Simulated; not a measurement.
The calculation used DFT PBE, scalar-relativistic, plane waves, PAW. All cells share a 420 eV cutoff and Γ-centred k meshes spaced at most about 0.3 Å⁻¹ (about 0.25 or finer for metals, 2π included). No spin polarisation.

Each guess is relaxed in cell and atoms at zero pressure, on a coarse mesh first where it starts far from rest and then on a converged one. The steps can't lower the symmetry of the start, but it can rise. Energies are static (0 K, no zero-point motion).

Two unrelaxed guesses for Te4W:

A.

```cif
data_structure
_symmetry_space_group_name_H-M 'F-43m'
_symmetry_Int_Tables_number 216
_cell_length_a 8.4689
_cell_length_b 8.4689
_cell_length_c 8.4689
_cell_angle_alpha 90.000
_cell_angle_beta 90.000
_cell_angle_gamma 90.000
_cell_volume 607.41
loop_
_atom_site_label
_atom_site_type_symbol
_atom_site_symmetry_multiplicity
_atom_site_Wyckoff_symbol
_atom_site_fract_x
_atom_site_fract_y
_atom_site_fract_z
_atom_site_occupancy
Te1 Te 16 e 0.11352 0.38648 0.11352 1
W1 W 4 d 0.25000 0.25000 0.75000 1
```

B.

```cif
data_structure
_symmetry_space_group_name_H-M 'P4/mmm'
_symmetry_Int_Tables_number 123
_cell_length_a 4.4975
_cell_length_b 4.4975
_cell_length_c 8.3826
_cell_angle_alpha 90.000
_cell_angle_beta 90.000
_cell_angle_gamma 90.000
_cell_volume 169.56
loop_
_atom_site_label
_atom_site_type_symbol
_atom_site_symmetry_multiplicity
_atom_site_Wyckoff_symbol
_atom_site_fract_x
_atom_site_fract_y
_atom_site_fract_z
_atom_site_occupancy
Te1 Te 2 h 0.50000 0.50000 0.28582 1
Te2 Te 1 a 0.00000 0.00000 0.00000 1
Te3 Te 1 c 0.50000 0.50000 0.00000 1
W1 W 1 b 0.00000 0.00000 0.50000 1
```

**Question.** Where do they end, and which end is lower?

**Answer.** B ends lower, by 0.88 eV/atom. A: F-43m at 30.4 Å³/atom → F-43m at 33.1 Å³/atom; B: P4/mmm at 33.9 Å³/atom → P4/mmm at 31.4 Å³/atom. Counting Te atoms around W (those within 1.25 times the shortest such distance or 1.15 times the sum of covalent radii; the shortest distance is added where it is long for a bond), the end of A has W 12 from 3.6 Å and the end of B has W 8. The end of B holds Te–Te nets (shortest 2.75 Å); in the end of A the shortest Te–Te distance is 3.07 Å, near bonding range too. End of A. Conventional cell: a = 8.714 Å. Around Te lie 6 Te at 3.07–3.10 Å and 3 W at 3.61 Å; W is surrounded by 12 Te at 3.61 Å. End of B. Conventional cell: a = 3.885 Å, c = 10.404 Å. Te on a site of symmetry 4mm has 1 Te at 3.02 Å, 4 W at 3.14 Å, 1 Te at 3.69 Å and 4 Te at 3.89 Å; around Te on a site of symmetry 4/mmm lie 4 Te at 2.75 Å; W has 8 Te at 3.14 Å and 4 W at 3.89 Å; 1 more site not described.

Ends held by symmetry can be saddle points. Neither end is the lowest form computed: that has space group P-1 (No. 2) and lies 0.83 eV/atom below the better end. Even the lowest of the cells shown lies +0.85 eV/atom against the elements. Weakly bound directions are ill-defined at this level, which has no dispersion term (P4/mmm), and this can change margins and order among such cells. Spin–orbit coupling, which can matter for Te and W, is left out. Some structure types and database cells were kept out of the candidates from the start, so a known form may be missing.
